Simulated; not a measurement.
**TiSiPt: relaxation**

input.yaml:

```yaml
crystal:
  lattice:
    - [6.48669038, 0.0, 0.0]
    - [0.0, 3.87286034, 0.0]
    - [0.0, 0.0, 7.46747344]
  atoms:
    - { symbol: Pt, position: [0.14473, 0.25, 0.06331] }
    - { symbol: Pt, position: [0.35527, 0.75, 0.56331] }
    - { symbol: Pt, position: [0.64473, 0.25, 0.43669] }
    - { symbol: Pt, position: [0.85527, 0.75, 0.93669] }
    - { symbol: Ti, position: [0.02709, 0.25, 0.68275] }
    - { symbol: Ti, position: [0.47291, 0.75, 0.18275] }
    - { symbol: Ti, position: [0.52709, 0.25, 0.81725] }
    - { symbol: Ti, position: [0.97291, 0.75, 0.31725] }
    - { symbol: Si, position: [0.25502, 0.25, 0.3786] }
    - { symbol: Si, position: [0.24498, 0.75, 0.8786] }
    - { symbol: Si, position: [0.75502, 0.25, 0.1214] }
    - { symbol: Si, position: [0.74498, 0.75, 0.6214] }
  symmetry: { tolerance: 0.0003 }
kpoints:
  mp_grid: { grid: [4, 6, 3], shift: [0, 0, 0] }
magnetization:
  spin_polarized: false
scf:
  occupations: { method: fermi_dirac }
  lower_state_search: "off"
hamiltonian:
  pseudopotentials: { kind: paw }
  xc: r2scan
basis:
  ecutwfc: 500
  fft_grid_basis: typed
relax:
  max_steps: 60
  f_tol: 0.03
output:
  forces: true
  stress: true
  eigenvalues: true
  bader: true
  populations: true
  elf: true
  write_potential: true
  volumetric_format: npy
  dos:
    e_range: [-12, 8]
    de: 0.05
    projected: { site_lists: { Pt: [Pt], Si: [Si], Ti: [Ti] } }
  write_density: true
checkpoint:
  read: saved_state
```

Launch command:

```bash
dft run input.yaml --threads 2 --pin off --max-ram 3584MiB --backend cpu --events-out ev --progress --plain --runs-dir out
```

Origin of the cell: a known structure type with other elements, at an estimated volume, so it need not be a known compound.

The smearing width isn't typed, so it takes its default of 0.1 eV.

The saved state is a converged single point of the same cell.

Steps:

```csv
step,ΔF (meV/atom),max force component (eV/Å),SCF iterations,step was
1,0.0,0.437,7,accepted
2,-3.1,0.430,7,accepted
3,-6.7,0.061,6,accepted
4,-6.8,0.024,6,accepted
```

Step 1, with forces in eV/Å:

```xyz
12
Lattice="6.487 0.000 0.000 0.000 3.873 0.000 0.000 0.000 7.467" Properties=species:S:1:pos:R:3:forces:R:3 pbc="T T T" step=1
Pt    0.939    0.968    0.473    0.253    0.000    0.238
Pt    2.305    2.905    4.207   -0.253    0.000    0.238
Pt    4.182    0.968    3.261    0.253    0.000   -0.238
Pt    5.548    2.905    6.995   -0.253    0.000   -0.238
Ti    0.176    0.968    5.098    0.024    0.000   -0.437
Ti    3.068    2.905    1.365   -0.024    0.000   -0.437
Ti    3.419    0.968    6.103    0.024    0.000    0.437
Ti    6.311    2.905    2.369   -0.024    0.000    0.437
Si    1.654    0.968    2.827   -0.004    0.000   -0.040
Si    1.589    2.905    6.561    0.004    0.000   -0.040
Si    4.898    0.968    0.907   -0.004    0.000    0.040
Si    4.832    2.905    4.640    0.004    0.000    0.040
```

Step 2, with forces in eV/Å:

```xyz
12
Lattice="6.487 0.000 0.000 0.000 3.873 0.000 0.000 0.000 7.467" Properties=species:S:1:pos:R:3:forces:R:3 pbc="T T T" step=2
Pt    0.968    0.968    0.488   -0.065    0.000    0.127
Pt    2.275    2.905    4.222    0.065    0.000    0.127
Pt    4.211    0.968    3.246   -0.065    0.000   -0.127
Pt    5.519    2.905    6.979    0.065    0.000   -0.127
Ti    0.163    0.968    4.980    0.025    0.000    0.430
Ti    3.080    2.905    1.247   -0.025    0.000    0.430
Ti    3.406    0.968    6.221    0.025    0.000   -0.430
Ti    6.324    2.905    2.487   -0.025    0.000   -0.430
Si    1.691    0.968    2.815    0.131    0.000   -0.181
Si    1.552    2.905    6.549   -0.131    0.000   -0.181
Si    4.935    0.968    0.918    0.131    0.000    0.181
Si    4.795    2.905    4.652   -0.131    0.000    0.181
```

Step 3, with forces in eV/Å:

```xyz
12
Lattice="6.487 0.000 0.000 0.000 3.873 0.000 0.000 0.000 7.467" Properties=species:S:1:pos:R:3:forces:R:3 pbc="T T T" step=3
Pt    0.966    0.968    0.499   -0.056    0.000    0.004
Pt    2.277    2.905    4.232    0.056    0.000    0.004
Pt    4.209    0.968    3.235   -0.056    0.000   -0.004
Pt    5.521    2.905    6.969    0.056    0.000   -0.004
Ti    0.168    0.968    5.036    0.003    0.000   -0.009
Ti    3.076    2.905    1.302   -0.003    0.000   -0.009
Ti    3.411    0.968    6.165    0.003    0.000    0.009
Ti    6.319    2.905    2.432   -0.003    0.000    0.009
Si    1.684    0.968    2.825    0.037    0.000   -0.061
Si    1.559    2.905    6.559   -0.037    0.000   -0.061
Si    4.927    0.968    0.908    0.037    0.000    0.061
Si    4.803    2.905    4.642   -0.037    0.000    0.061
```

Step 4, with forces in eV/Å:

```xyz
12
Lattice="6.487 0.000 0.000 0.000 3.873 0.000 0.000 0.000 7.467" Properties=species:S:1:pos:R:3:forces:R:3 pbc="T T T" step=4
Pt    0.960    0.968    0.494    0.014    0.000    0.024
Pt    2.283    2.905    4.228   -0.014    0.000    0.024
Pt    4.203    0.968    3.239    0.014    0.000   -0.024
Pt    5.527    2.905    6.973   -0.014    0.000   -0.024
Ti    0.169    0.968    5.032    0.002    0.000    0.001
Ti    3.075    2.905    1.298   -0.002    0.000    0.001
Ti    3.412    0.968    6.170    0.002    0.000   -0.001
Ti    6.318    2.905    2.436   -0.002    0.000   -0.001
Si    1.686    0.968    2.818    0.015    0.000   -0.021
Si    1.557    2.905    6.551   -0.015    0.000   -0.021
Si    4.929    0.968    0.916    0.015    0.000    0.021
Si    4.801    2.905    4.650   -0.015    0.000    0.021
```

```yaml
Free_energy_lowered_by: 6.8 meV/atom
Final_pressure: -10.29 GPa
Relaxation_steps_listed: 4
Gap_on_the_mesh: none (metal)
```

Caveats: no moments, though an odd count or open d shells may carry them; no spin-orbit coupling, though heavy elements are present; the SCF threshold is looser than advised for a stress; the relaxation held the start's symmetry, so the end may be a saddle point.

It ran for 5.9 min on 2 threads of Intel(R) Xeon(R) Platinum 8259CL CPU @ 2.50GHz (Skylake/Cascade Lake), with other jobs on the host, peak memory 1.3 GiB, from a saved density.
